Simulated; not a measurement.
Notes on CsCl

```
CELL_PARAMETERS angstrom
4.29645 0.00000 0.00000
-0.03151 4.04595 0.00000
0.00000 0.00000 22.78260
ATOMIC_POSITIONS crystal
Cs 0.92287 0.01621 0.12688
Cs 0.01719 0.05907 0.30521
Cs 0.05197 0.15113 0.46984
Cs 0.08898 0.02125 0.67118
Cl 0.45894 0.53714 0.03553
Cl 0.49568 0.51827 0.21552
Cl 0.53741 0.68028 0.40155
Cl 0.61306 0.55688 0.57613
```

Single point with a composed functional ({exchange: {pbe: 0.16, rpbe: 0.84}, correlation: pbe}), no spin polarisation. Cutoff 420 eV, PAW datasets, 4×5×1 Γ-centred k mesh, fermi-dirac filling (width 0.0527 eV).

**Electronic structure.** It is a metal on this mesh, though the bands barely overlap, with about 3.8 states/eV a cell as the mean within 0.25 eV of the Fermi level, mostly Cl p (79 %) and Cs s (15 %).
**Forces.** The largest is on Cs1: 1.00 eV/Å, components (0.22, 0.04, -0.97). It makes 136° with the line to a nearest neighbour, Cl6 at 3.38 Å, pointing away from it.
**Charges.** Bader charges in e: Cs +0.67 to +0.85, Cl -0.87 to -0.65. In the mean Cs gives up most and Cl takes most.
**Contacts.** Cs–Cl at 3.23 Å: least valence density 0.13 e/Å³ and ELF 0.08 there. Cs–Cs at 3.77 Å: least valence density 0.05 e/Å³ and ELF 0.02 there. Cl–Cl at 4.02 Å: least valence density 0.03 e/Å³ and ELF 0.02 there, so no covalent bond. Both are smooth PAW fields, read partly inside the augmentation spheres.

Origin: a slab in vacuum, so it need not be a known compound. Caveats: the exchange-correlation potential is rough where the density is thin; many states at the Fermi level without spin polarisation, so a magnetic state may lie lower; the k mesh is coarse if the cell is a metal; forces of this functional can be a tenth off on these datasets; stress is the mean over slab and vacuum.

The run behind this (8 atoms in its input) took 67 s on one thread (processor not recorded). The program was a development build.
